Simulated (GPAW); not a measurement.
# YN (P-6m2) in GPAW: convergence with k mesh

Aim: find how far k mesh must go before the results for YN settle, at PBE. This setting moves, with any that are tied to it; all else stays.

Program: GPAW 26.7.0. These are calculated values, not measurements. Logs are shortened: lines on timing, memory, paths and dates and some standing lists are left out, and cuts for length are marked. The log counts tension as positive stress, the text compression.

## Step 1: The crystal as given

It takes space group P-6m2 (No. 187, hexagonal). The conventional cell has a = 3.355 Å, b = 3.355 Å, c = 3.053 Å, α = 90.00°, β = 90.00°, γ = 120.00°. Around Y (site symmetry -6m2) lie 6 N at 2.47 Å. Around N (site symmetry -6m2) lie 6 Y at 2.47 Å.

The cell was built by a generator and needn't be a form met in nature.

## Step 2: With k mesh 2 × 2 × 2

run.py

```python
from ase.dft.bandgap import bandgap
from ase.io import read, write
from ase.units import GPa
from gpaw import GPAW, PW

atoms = read('YN.xyz')

calc = GPAW(mode=PW(800),
            xc='PBE',
            kpts={'size': (2, 2, 2), 'gamma': True},
            occupations={'name': 'fermi-dirac', 'width': 0.05},
            nbands=18,
            convergence={'density': 1e-05, 'energy': 1e-05},
            maxiter=100,
            txt='gpaw.txt')
atoms.calc = calc
energy = atoms.get_potential_energy()
forces = atoms.get_forces()
stress = atoms.get_stress()
calc.write('gs.gpw')
write('result.traj', atoms)
print(f'Energy: {energy:.6f} eV')
print('Forces (eV/A):')
print(forces.round(4))
print('Stress (GPa):', (stress / GPa).round(3))
print('Fermi level:', round(calc.get_fermi_level(), 4), 'eV')
print(f'Gap: {bandgap(calc)[0]:.4f} eV, direct: {bandgap(calc, direct=True)[0]:.4f} eV')
```

YN.xyz

```xyz
2
Lattice="3.3548887643 0.0000000000 0.0000000000 -1.6774443822 2.9054188968 0.0000000000 0.0000000000 0.0000000000 3.0527200000" Properties=species:S:1:pos:R:3 pbc="T T T"
Y      1.6774611566      0.9684632809      0.0000000000
N      0.0000167746      1.9369362464      1.5263600000
```

Potentials or basis: GPAW PAW data sets (gpaw-data 1.2.1), pw.

Command:

```sh
> OMP_NUM_THREADS=1 python run.py
```

gpaw.txt:

```text
__  _  _
 | _ |_)|_||  |
 |__||  | ||/\| - 26.7.0

Input parameters:
  mode=PW(ecut=800.0),
  convergence={'density': 1e-05, 'energy': 1e-05},
  kpts=MonkhorstPack(size=(2, 2, 2), gamma=True),
  maxiter=100,
  nbands=18,
  occupations=Occupations(name='fermi-dirac', width=0.05),
  xc=XC(name='PBE')

Diagonalizing LCAO Hamiltonian
Converting LCAO to pw mode

        N

           Y

Atoms  # Å, Bohr magnetons
|   | symbol |        x |        y |        z |    initial magnetic moments |
|---|--------|----------|----------|----------|-----------------------------|
| 0 |      Y | 1.677461 | 0.968463 | 0.000000 | ( 0.0000,  0.0000,  0.0000) |
| 1 |      N | 0.000017 | 1.936936 | 1.526360 | ( 0.0000,  0.0000,  0.0000) |

Unit cell  # Å
| periodic |         x |        y |        z |  lengths |     angles |
|----------|-----------|----------|----------|----------|------------|
|      yes |  3.354889 | 0.000000 | 0.000000 | 3.354889 |  90.000000 |
|      yes | -1.677444 | 2.905419 | 0.000000 | 3.354889 |  90.000000 |
|      yes |  0.000000 | 0.000000 | 3.052720 | 3.052720 | 120.000000 |

Number of symmetries: 4
Symmetry operations  # r_c * U_cc + t_c -> r_c
|   | kind |            matrix            |
|---|------|------------------------------|
| 0 |  E   |  1, 0, 0,  0, 1, 0,  0, 0, 1 |
| 1 |  σ   |  1, 0, 0,  0, 1, 0,  0, 0,-1 |
| 2 |  σ   |  0,-1, 0, -1, 0, 0,  0, 0, 1 |
| 3 |  C2  |  0,-1, 0, -1, 0, 0,  0, 0,-1 |

BZ-sampling:
  Number of BZ points: 8
  Number of IBZ points: 6

  Monkhorst-Pack size: [2, 2, 2]
  Monkhorst-Pack shift: [0.25, 0.25, 0.25]

K-points  # in reciprocal-cell coordinates
|   |                                coordinates |     weight |
|---|--------------------------------------------|------------|
| 0 | (  0.00000000,   0.00000000,   0.00000000) | 0.12500000 |
| 1 | (  0.00000000,   0.00000000,   0.50000000) | 0.12500000 |
| 2 | (  0.50000000,   0.00000000,   0.00000000) | 0.25000000 |
| 3 | (  0.50000000,   0.00000000,   0.50000000) | 0.25000000 |
| 4 | (  0.50000000,   0.50000000,   0.00000000) | 0.12500000 |
| 5 | (  0.50000000,   0.50000000,   0.50000000) | 0.12500000 |

Plane wave coefficients: 1540
Cutoff: 800.0 eV

Spin-components: 1 (collinear spins)
Bands:           18
Projectors:      11
Spin-degeneracy: 2
Datatype:        complex128

Parallelization:
  kpt:    1
  domain: 1
  band:   1

Density:
  Valence electrons: 16.0
  Components: 1
  Grid points: [24 24 20]
  Charge: 0.0  # |e|

Potential:
  Grid points: [24 24 20]

species:
  Y:
    name:    Yttrium
    Z:       39.0
    valence: 11
    core:    28
    charge:  0.0  # [|e|]
    compensation charges:
      type: gauss
      rc: 0.40  # [Å]
      lmax: 2
    cutoffs:
      filter: 2.39  # [Å]
      core: 1.70  # [Å]
    projectors
    | kind |    occ | energy [eV] | rcut [Å] |
    |------|--------|-------------|----------|
    |   4s |  2.000 |     -47.973 |    1.328 |
    |   5s |  2.000 |      -4.101 |    1.328 |
    |   4p |  6.000 |     -27.921 |    1.318 |
    |   5p |  0.000 |      -1.441 |    1.318 |
    |   4d |  1.000 |      -2.517 |    1.286 |
    |    d |        |      24.695 |    1.286 |

    Using partial waves for Y as LCAO basis

  N:
    name:    Nitrogen
    Z:       7.0
    valence: 5
    core:    2
    charge:  0.0  # [|e|]
    compensation charges:
      type: gauss
      rc: 0.18  # [Å]
      lmax: 2
    cutoffs:
      filter: 1.11  # [Å]
      core: 0.96  # [Å]
    projectors
    | kind |    occ | energy [eV] | rcut [Å] |
    |------|--------|-------------|----------|
    |   2s |  2.000 |     -18.583 |    0.603 |
    |   2p |  3.000 |      -7.089 |    0.529 |
    |    s |        |       8.629 |    0.603 |
    |    p |        |      20.123 |    0.529 |
    |    d |        |       0.000 |    0.577 |

    Using partial waves for N as LCAO basis

Reference energy: -93573.105437  # eV

eigensolver:
  PPCG
  Converge bands: occupied
  niter=2

density mixing:
  MSR1-Mixer
  Pratt-step length: 0.05
  Maximum mixing coefficient: 0.75
  Old densities: 10
  SVD Regularization: 0.005
  Good broyden scale: 1.0
  Trust region scale: 1.0
  Backstep threshold: 4.0
  History deletion threshold: 6.0
  Fourier metric: weight=20.0, sigma=0.015

occupation numbers:
  Fermi-Dirac:
    width: 0.0500  # eV

poisson solver:
  ecut: 6400.0  # eV

xc functional:
  name: PBE with 2 nearest neighbor stencil

convergence criteria:
- Maximum integral of absolute [dens]ity change: 1e-05 electrons / valence electron
- Maximum [total energy] change in last 3 cyles: 1e-05 eV / valence electron
- Maximum integral of absolute [eigenst]ate change: 4e-08 eV^2 / valence electron
maximum number of iterations: 100

SCF iterations
|iter     | |      energy | eigst |  dens |
|---------|-|-------------|-------|-------|
|iter:   1| |  -17.914422 | -0.17 |       |
|iter:   2| |  -17.097420 | -2.19 | -0.79 |
|iter:   3| |  -15.436388 | -1.24 | -0.85 |
|iter:   4| |  -15.356196 | -2.21 | -1.38 |
|iter:   5| |  -15.400807 | -2.49 | -1.51 |
|iter:   6| |  -15.343481 | -2.98 | -1.59 |
|iter:   7| |  -15.343589 | -5.05 | -2.74 |
|iter:   8| |  -15.343556c| -5.72 | -2.96 |
|iter:   9| |  -15.343558c| -7.15 | -3.61 |
|iter:  10| |  -15.343560c| -7.74c| -3.95 |
|iter:  11| |  -15.343560c| -8.64c| -5.13c|

Converged in 11 steps
Energy contributions relative to reference atoms: (reference = -93573.105437)

Energy contributions:
  Kinetic:           7.914236
  Coulomb:          -7.147855
  Zero:             -0.139595
  External:          0.000000
  Xc:              -15.961584
  Entropy:          -0.017525
  Spinorbit:         0.000000
  ----------------------------
  Free energy:     -15.352322
  Extrapolated:    -15.343560

dipole moment: (2.880360, -1.662976, -11.403591)  # |e|*Ang

Fermi level: 8.859
Eigenvalues  # (at kpt = [0.000, 0.000, 0.000])
| band index |      eig [eV] | occ [0-2] |
|------------|---------------|-----------|
|          0 |       -32.878 |     2.000 |
|          1 |       -12.567 |     2.000 |
|          2 |       -12.567 |     2.000 |
|          3 |       -12.277 |     2.000 |
|          4 |        -4.410 |     2.000 |
|          5 |         7.199 |     2.000 |
[... 8 lines left out ...]
|         14 |        21.906 |     0.000 |
|         15 |        24.148 |     0.000 |
|        ... |               |           |
|         17 |        26.498 |     0.000 |

Gap: 0.011 eV
Transition (v -> c):
  (s=0, k=0, n=7, [0.00, 0.00, 0.00]) -> (s=0, k=0, n=8, [0.00, 0.00, 0.00])
No difference between direct/indirect transitions

Forces  # eV/Ang
|        x |       y |       z |
|----------|---------|---------|
| -0.00000 | 0.00000 | 0.00000 |  # Y    0
| -0.00000 | 0.00000 | 0.00000 |  # N    1

Stress tensor  # eV/Ang^3
|         x |         y |        z |
|-----------|-----------|----------|
|  0.026306 | -0.000001 | 0.000000 |
| -0.000001 |  0.026304 | 0.000000 |
|  0.000000 |  0.000000 | 0.044684 |

# Writing to gs.gpw (mode='')
```

Run time: 4.7 s. Hardware: 1 thread of Arm Neoverse V2, shared host; peak memory 0.15 GiB.

What came out:

- Free energy: -15.3523 eV
- Pressure: -5.2 GPa
- Band gap on the k mesh: 0.01 eV, direct

## Step 3: With k mesh 3 × 3 × 3

Changes to run.py since step 2:

```diff
@@ -9,3 +9,3 @@
             xc='PBE',
-            kpts={'size': (2, 2, 2), 'gamma': True},
+            kpts={'size': (3, 3, 3), 'gamma': True},
             occupations={'name': 'fermi-dirac', 'width': 0.05},
```

YN.xyz is that of step 2.

Potentials or basis: GPAW PAW data sets (gpaw-data 1.2.1), pw.

Command:

```sh
> OMP_NUM_THREADS=1 python run.py
```

Run time: 5.5 s. Hardware: 1 thread of Arm Neoverse V2, shared host; peak memory 0.15 GiB.

Results:

| Quantity | Value |
| --- | --- |
| Free energy | -15.5285 eV |
| Pressure | -1.3 GPa |
| Band gap on the k mesh | 0.10 eV, direct |

## Step 4: With k mesh 4 × 4 × 4

Changes to run.py since step 3:

```diff
@@ -9,3 +9,3 @@
             xc='PBE',
-            kpts={'size': (3, 3, 3), 'gamma': True},
+            kpts={'size': (4, 4, 4), 'gamma': True},
             occupations={'name': 'fermi-dirac', 'width': 0.05},
```

YN.xyz is that of step 3.

Command:

```sh
> OMP_NUM_THREADS=1 python run.py
```

Wall time 11 s (1 thread of Arm Neoverse V2, shared host); peak memory 0.15 GiB.

What came out:

- Free energy: -15.6067 eV
- Pressure: -1.2 GPa
- Band gap on the k mesh: 0.10 eV, direct

## Step 5: With k mesh 5 × 5 × 5

Changes to run.py since step 4:

```diff
@@ -9,3 +9,3 @@
             xc='PBE',
-            kpts={'size': (4, 4, 4), 'gamma': True},
+            kpts={'size': (5, 5, 5), 'gamma': True},
             occupations={'name': 'fermi-dirac', 'width': 0.05},
```

YN.xyz is that of step 4.

Command:

```sh
> OMP_NUM_THREADS=1 python run.py
```

Run time: 13 s. Hardware: 1 thread of Arm Neoverse V2, shared host; peak memory 0.16 GiB.

The run converged. Its results:

```
Free energy            : -15.6251 eV
Pressure               : -1.1 GPa
Band gap on the k mesh : 0.10 eV, direct
```

## Step 6: With k mesh 6 × 6 × 6

Changes to run.py since step 5:

```diff
@@ -9,3 +9,3 @@
             xc='PBE',
-            kpts={'size': (5, 5, 5), 'gamma': True},
+            kpts={'size': (6, 6, 6), 'gamma': True},
             occupations={'name': 'fermi-dirac', 'width': 0.05},
```

YN.xyz is that of step 5.

Potentials or basis: GPAW PAW data sets (gpaw-data 1.2.1), pw.

Command:

```sh
> OMP_NUM_THREADS=1 python run.py
```

Wall time 23 s (1 thread of Arm Neoverse V2, shared host); peak memory 0.17 GiB.

It converged, with:

```yaml
Free_energy: -15.6315 eV
Pressure: -1.1 GPa
Band_gap_on_the_k_mesh: 0.10 eV, direct
```

## Step 7: With k mesh 7 × 7 × 7

Changes to run.py since step 6:

```diff
@@ -9,3 +9,3 @@
             xc='PBE',
-            kpts={'size': (6, 6, 6), 'gamma': True},
+            kpts={'size': (7, 7, 7), 'gamma': True},
             occupations={'name': 'fermi-dirac', 'width': 0.05},
```

YN.xyz is that of step 6.

Command:

```sh
> OMP_NUM_THREADS=1 python run.py
```

It took 28 s on 1 thread of Arm Neoverse V2, shared host; peak memory 0.18 GiB.

Results (log left out):

| Item | Value |
| --- | --- |
| Free energy | -15.6343 eV |
| Pressure | -1.1 GPa |
| Band gap on the k mesh | 0.10 eV, direct |

## Step 8: With k mesh 8 × 8 × 8

Changes to run.py since step 7:

```diff
@@ -9,3 +9,3 @@
             xc='PBE',
-            kpts={'size': (7, 7, 7), 'gamma': True},
+            kpts={'size': (8, 8, 8), 'gamma': True},
             occupations={'name': 'fermi-dirac', 'width': 0.05},
```

YN.xyz is that of step 7.

Command:

```sh
> OMP_NUM_THREADS=1 python run.py
```

Run time: 46 s. Hardware: 1 thread of Arm Neoverse V2, shared host; peak memory 0.21 GiB.

The run converged. Its results:

| Item | Value |
| --- | --- |
| Free energy | -15.6358 eV |
| Pressure | -1.1 GPa |
| Band gap on the k mesh | 0.10 eV, direct |

## Step 9: With k mesh 10 × 10 × 10

Changes to run.py since step 8:

```diff
@@ -9,3 +9,3 @@
             xc='PBE',
-            kpts={'size': (8, 8, 8), 'gamma': True},
+            kpts={'size': (10, 10, 10), 'gamma': True},
             occupations={'name': 'fermi-dirac', 'width': 0.05},
```

YN.xyz is that of step 8.

Potentials or basis: GPAW PAW data sets (gpaw-data 1.2.1), pw.

Command:

```sh
> OMP_NUM_THREADS=1 python run.py
```

It took 79 s on 1 thread of Arm Neoverse V2, shared host; peak memory 0.28 GiB.

It converged, with:

```yaml
Free_energy: -15.6373 eV
Pressure: -1.1 GPa
Band_gap_on_the_k_mesh: 0.10 eV, direct
```

## Step 10: With k mesh 12 × 12 × 12

Changes to run.py since step 9:

```diff
@@ -9,3 +9,3 @@
             xc='PBE',
-            kpts={'size': (10, 10, 10), 'gamma': True},
+            kpts={'size': (12, 12, 12), 'gamma': True},
             occupations={'name': 'fermi-dirac', 'width': 0.05},
```

YN.xyz is that of step 9.

Command:

```sh
> OMP_NUM_THREADS=1 python run.py
```

Wall time 2.1 min (1 thread of Arm Neoverse V2, shared host); peak memory 0.37 GiB.

It converged, with:

| Property | Result |
| --- | --- |
| Free energy | -15.6379 eV |
| Pressure | -1.1 GPa |
| Band gap on the k mesh | 0.09 eV, direct |

## Step 11: Summary

| k mesh | energy less the tightest run, at zero smearing (meV/atom) | pressure (GPa) | gap on the mesh (eV) | SCF cycles | CPU time (s) | peak memory (GiB) |
| --- | --- | --- | --- | --- | --- | --- |
| 2 × 2 × 2 | 147.07 | -5.20 | - | 11 | 4.7 | 0.15 |
| 3 × 3 × 3 | 55.70 | -1.30 | 0.100 | 11 | 5.4 | 0.15 |
| 4 × 4 × 4 | 15.95 | -1.17 | 0.100 | 10 | 11 | 0.15 |
| 5 × 5 × 5 | 6.56 | -1.13 | 0.101 | 10 | 13 | 0.16 |
| 6 × 6 × 6 | 3.27 | -1.10 | 0.101 | 10 | 23 | 0.17 |
| 7 × 7 × 7 | 1.83 | -1.10 | 0.100 | 10 | 28 | 0.18 |
| 8 × 8 × 8 | 1.06 | -1.10 | 0.098 | 10 | 46 | 0.21 |
| 10 × 10 × 10 | 0.33 | -1.10 | 0.095 | 10 | 79 | 0.28 |
| 12 × 12 × 12 | 0.00 | -1.11 | 0.094 | 10 | 130 | 0.37 |

Against the tightest run, the energy stays within 1 meV/atom from 10 × 10 × 10 on; the pressure stays within 0.1 GPa from 4 × 4 × 4 on; the gap on the mesh stays within 0.01 eV from 3 × 3 × 3 on. Meshes of other sizes hit other points, so gaps and Fermi surfaces needn't settle smoothly. The tightest run that finished is the yardstick and may itself not be fully converged.
